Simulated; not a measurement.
Theory: DFT PBE, scalar-relativistic, plane waves, PAW. The screen uses 420 eV, coarse Γ-centred meshes (up to 0.6 Å⁻¹ on the start cell), Gaussian smearing of 0.2 eV, tolerances of 0.08 eV/Å and 0.8 GPa and 16 steps at most, with the symmetry of each start kept. No spin polarisation. Energies are free energies per atom, good to about 0.1 eV/atom between metallic cells, end volumes are rough, and groups of ends are read at 0.1 Å.

Two unrelaxed guesses for RbZn₄As₃:

A.

```
CELL_PARAMETERS angstrom
5.52421 0.00000 0.00000
-2.76211 4.78411 0.00000
0.00000 0.00000 6.26133
ATOMIC_POSITIONS crystal
Rb 0.00000 0.00000 0.50000
Zn 0.50000 0.00000 0.50000
Zn 0.00000 0.50000 0.50000
Zn 0.50000 0.50000 0.50000
Zn 0.00000 0.00000 0.00000
As 0.50000 0.00000 0.00000
As 0.00000 0.50000 0.00000
As 0.50000 0.50000 0.00000
```

B.

```
CELL_PARAMETERS angstrom
3.59688 0.00000 0.00000
0.00000 3.59688 0.00000
0.00000 0.00000 12.93890
ATOMIC_POSITIONS crystal
Rb 0.00000 0.00000 0.12705
Zn 0.50000 0.00000 0.00512
Zn 0.50000 0.00000 0.49966
Zn 0.00000 0.50000 0.00512
Zn 0.00000 0.50000 0.49966
As 0.00000 0.00000 0.64284
As 0.50000 0.50000 0.35649
As 0.50000 0.50000 0.86405
```

Problem. Does the order of the two change on relaxation?

Solution. As given, A is lower by 0.35 eV/atom. Relaxed, B is lower by 0.41 eV/atom, so the order turns round. A goes from P6/mmm at 20.7 Å³/atom to P6/mmm at 22.0 Å³/atom and gains 0.16 eV/atom. B goes from P4mm at 20.9 Å³/atom to P4mm at 24.6 Å³/atom and gains 0.92 eV/atom. The closest pair in A goes from Rb–Zn, Zn–As and As–As at 2.76 Å to Rb–Zn and Zn–As at 2.83 Å. The closest pair in B goes from Rb–Zn at 2.39 Å to Zn–As at 2.46 Å. At the end: counting As atoms around Rb and Zn (those within 1.25 times the shortest such distance or 1.15 times the sum of covalent radii; the shortest distance is added where it is long for a bond; a slash parts the counts of unlike sites), A has Rb 12 from 4.1 Å, Zn 2/6 from 3.0 Å and B has Rb 4, Zn 2/4. The lowest end among all the guesses of this search lies 0.25 eV/atom under the better of the two.

No dispersion correction is applied, so the spacing and binding between layers, chains or molecules are poorly described (P4mm), and this can change margins and order among such cells.

Timing: of two of the runs behind this (PBE cell relaxation; inputs of 8 atoms), the shorter took 39 s of wall time and the longer 4 min, on one thread of Arm Neoverse V1. Launch command: `dft run input.yaml --threads 1 --pin off --max-ram 2560MiB --backend cpu --events-out ev --progress --plain --runs-dir out`. The hosts were shared, so the times are rough. The program was a development build.
